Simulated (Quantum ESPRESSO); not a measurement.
Runs of Quantum ESPRESSO 7.5 on Ni2C. The cell holds a slab with vacuum, 6 atoms: a = 2.492 Å, b = 2.492 Å, c = 21.802 Å, α = 90.00°, β = 90.00°, γ = 120.00°. The cell was built by a generator and needn't be a form met in nature.

```csv
level,potentials or basis,cutoff (eV),form of the LDA correlation,gap on the mesh (eV),moment (μB),largest force (eV/Å)
LDA,PseudoDojo 0.4.1 SR LDA standard,1333,PW92,none,(a),0.76
PBE,SSSP 1.3 efficiency PBE,748,-,none,0.81,0.29
optB86b-vdW,SSSP 1.3 efficiency PBE,748,-,none,2.76,(b)
rev-vdW-DF2,SSSP 1.3 efficiency PBE,748,-,none,2.74,0.37
```

Alike in all rows: task single point; spin collinear, ferromagnetic start; cell as given; k mesh 10 × 10 × 1; smearing cold 0.15 eV.

Problem. Estimate the missing entries.

Solution. (a) 2.64; (b) 0.40.

Caveats: the potentials were made for another functional, which shifts forces and pressure (some runs).

A gap of «none» marks a metal or a gap under the smearing width.

Cost: 4 timed runs behind this (inputs of 6 atoms) took 5.6 to 17 min of wall time each, on one thread of Arm Neoverse V2 or Intel Xeon 6975P-C (Granite Rapids). The hosts were shared with other jobs, which can slow a run.
